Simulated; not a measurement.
Theory: DFT PBE, scalar-relativistic, plane waves, PAW. The screen uses 420 eV, coarse Γ-centred meshes (up to 0.6 Å⁻¹ on the start cell), Gaussian smearing of 0.2 eV, tolerances of 0.08 eV/Å and 0.8 GPa and 16 steps at most, with the symmetry of each start kept. No spin polarisation. Energies are free energies per atom, good to about 0.1 eV/atom between metallic cells, end volumes are rough, and groups of ends are read at 0.1 Å.

Two trial cells of CdTe₆, not yet relaxed:

A.

Space group P-31m (No. 162). a = 6.589 Å, b = 6.589 Å, c = 6.047 Å, α = 90.00°, β = 90.00°, γ = 120.00°
```json
{"atom": "Cd", "site": "1b", "symmetry": "-3.m", "x": "0.0000", "y": "0.0000", "z": "0.5000"}
{"atom": "Te", "site": "6k", "symmetry": "..m", "x": "0.3036", "y": "0.3036", "z": "0.2663"}
```

B.

Space group Fm-3m (No. 225). a = 9.823 Å, b = 9.823 Å, c = 9.823 Å, α = 90.00°, β = 90.00°, γ = 90.00°
```tsv
atom	site	symmetry	x	y	z
Cd	4b	m-3m	0.5000	0.0000	0.0000
Te	24e	4m.m	0.2207	0.0000	0.0000
```

Task: Does the order of the two change on relaxation?

Result: As given, B is lower by 0.57 eV/atom. Relaxed, A is lower by 0.29 eV/atom, so the order turns round. A goes from P-31m at 32.5 Å³/atom to P-31m at 31.8 Å³/atom and gains 1.02 eV/atom. B goes from Fm-3m at 33.8 Å³/atom to Fm-3m at 40.9 Å³/atom and gains 0.16 eV/atom. The closest pair in A goes from Cd–Te at 2.45 Å to Te–Te at 3.00 Å. The closest pair in B goes from Cd–Te at 2.74 Å to Cd–Te at 2.96 Å. At the end: counting Te atoms around Cd (those within 1.25 times the shortest such distance or 1.15 times the sum of covalent radii; a plus sign parts nearer from farther groups), A has Cd 6+6 and B has Cd 6. A holds Te–Te chains (shortest 3.00 Å); in B the shortest Te–Te distance is 3.21 Å, near bonding range too. The lowest end among all the guesses of this search lies 0.26 eV/atom under the better of the two.

Spin–orbit coupling, which can matter for Te, is left out.

Timing: of two of the runs behind this (PBE cell relaxation; inputs of 7 atoms), the shorter took 22 s of wall time and the longer 81 s, on one thread of Intel Xeon Platinum 8375C (Ice Lake). Launch command: `dft run input.yaml --threads 1 --pin off --max-ram 2560MiB --backend cpu --events-out ev --progress --plain --runs-dir out`. The hosts were shared, so the times are rough. The program was a development build.
